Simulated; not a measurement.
Theory: DFT PBE, scalar-relativistic, plane waves, PAW. All cells share a 420 eV cutoff and Γ-centred k meshes spaced at most about 0.3 Å⁻¹ (about 0.25 or finer for metals, 2π included). No spin polarisation.

Each guess is relaxed in cell and atoms at zero pressure, on a coarse mesh first where it starts far from rest and then on a converged one. The steps can't lower the symmetry of the start, but it can rise. Energies are static (0 K, no zero-point motion).

Two unrelaxed guesses for La₂HfO₂:

A.

```yaml
crystal:
  lattice:
    - [4.28729, 0.00000, 0.00000]
    - [-2.14365, 3.71291, 0.00000]
    - [0.00000, 0.00000, 7.07378]
  atoms:
    - { symbol: La, position: [0.66667, 0.33333, 0.36759] }
    - { symbol: La, position: [0.33333, 0.66667, 0.63241] }
    - { symbol: Hf, position: [0.00000, 0.00000, 0.00000] }
    - { symbol: O, position: [0.66667, 0.33333, 0.75695] }
    - { symbol: O, position: [0.33333, 0.66667, 0.24305] }
```

B.

```yaml
crystal:
  lattice:
    - [2.08274, -7.08164, 0.00000]
    - [2.08274, 7.08164, 0.00000]
    - [0.00000, 0.00000, 3.64571]
  atoms:
    - { symbol: La, position: [0.36662, 0.63338, 0.00000] }
    - { symbol: La, position: [0.63338, 0.36662, 0.00000] }
    - { symbol: Hf, position: [0.00000, 0.00000, 0.50000] }
    - { symbol: O, position: [0.20338, 0.79662, 0.50000] }
    - { symbol: O, position: [0.79662, 0.20338, 0.50000] }
```

Question: Do they relax into the same structure? If not, which is lower?

Answer: No. B ends lower, by 261 meV/atom. A: P-3m1 at 22.5 Å³/atom → P-3m1 at 24.2 Å³/atom; B: Cmmm at 21.5 Å³/atom → Cmmm at 22.9 Å³/atom. Counting O atoms around Hf and La (those within 1.25 times the shortest such distance or 1.15 times the sum of covalent radii; a plus sign parts nearer from farther groups; the shortest distance is added where it is long for a bond), the end of A has La 3+1, Hf 6 from 4.4 Å and the end of B has La 4, Hf 2. End of A. Conventional cell: a = 3.818 Å, c = 9.602 Å. La is surrounded by 3 O at 2.32 Å, 1 O at 2.60 Å, 9 La at 3.82–3.99 Å and 3 Hf at 3.84 Å; around Hf lie 6 Hf at 3.82 Å and 6 La at 3.84 Å; around O lie 3 La at 2.32 Å, 1 La at 2.60 Å and 3 O at 2.90 Å. End of B. Conventional cell: a = 3.574 Å, b = 17.776 Å, c = 3.601 Å. Around La lie 4 O at 2.54 Å and 4 Hf at 3.41 Å; around Hf lie 2 O at 2.13 Å and 8 La at 3.41 Å; around O lie 1 Hf at 2.13 Å and 4 La at 2.54 Å.

Ends held by symmetry can be saddle points. These runs have no spin–orbit coupling, which can matter for Hf.
